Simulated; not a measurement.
Formation energy of LaSb in the rocksalt structure

Level of theory: DFT, PBE with spin–orbit coupling, two-component spinors; plane waves to 420 eV with PAW datasets, 10×10×10 k-mesh, Gaussian smearing of 0.05 eV; PAW files: the program's generated set soft_2.

The start was a prototype's sites filled with these elements; the Crystallography Open Database holds the compound in this structure.

It takes space group Fm-3m (No. 225, cubic). The conventional cell has a = 6.543 Å, b = 6.543 Å, c = 6.543 Å, α = 90.00°, β = 90.00°, γ = 90.00°. La (site symmetry m-3m) is surrounded by 6 Sb at 3.27 Å. Around Sb (site symmetry m-3m) lie 6 La at 3.27 Å. (Shells end 15 % past the nearest neighbour.)

The elements were computed in their standard states with the same datasets, cutoff and functional. Total energies depend on the potentials used, so only differences within one code and one set of settings carry meaning.

Energy of the relaxed cell (2 atoms, smearing extrapolated to zero): -12744.877 eV. Elements, in eV/atom: La -6255.409, Sb -6486.905.

What is the formation energy?

[-12744.877 − (1 × -6255.409 + 1 × -6486.905)] / 2 = -1.28 eV/atom, or -124 kJ per mole of atoms.

The value is for 0 K, without zero-point energy. A negative value shows stability against the elements alone, not against other compounds or structures.

Formal charges La³⁺, Sb³⁻ balance and leave closed shells on every ion, yet the run finds no gap: the anions' valence bands overlap the cations' empty bands by 0.5 eV on the mesh. A better functional would shrink the overlap, but with one this large it would likely leave a semimetal or metal.

Timing: a run of the calculation behind this (2 atoms in its input, 2 SCF iterations) took 37 s (wall time) on 4 threads of Intel Xeon at 2.7 GHz, with a peak memory of 0.94 GiB. The command was `dft run input.yaml --threads 4 --pin off --max-ram 8192MiB --backend cpu --events-out ev --progress --plain --runs-dir out`. The host was shared, and the program was a development build.
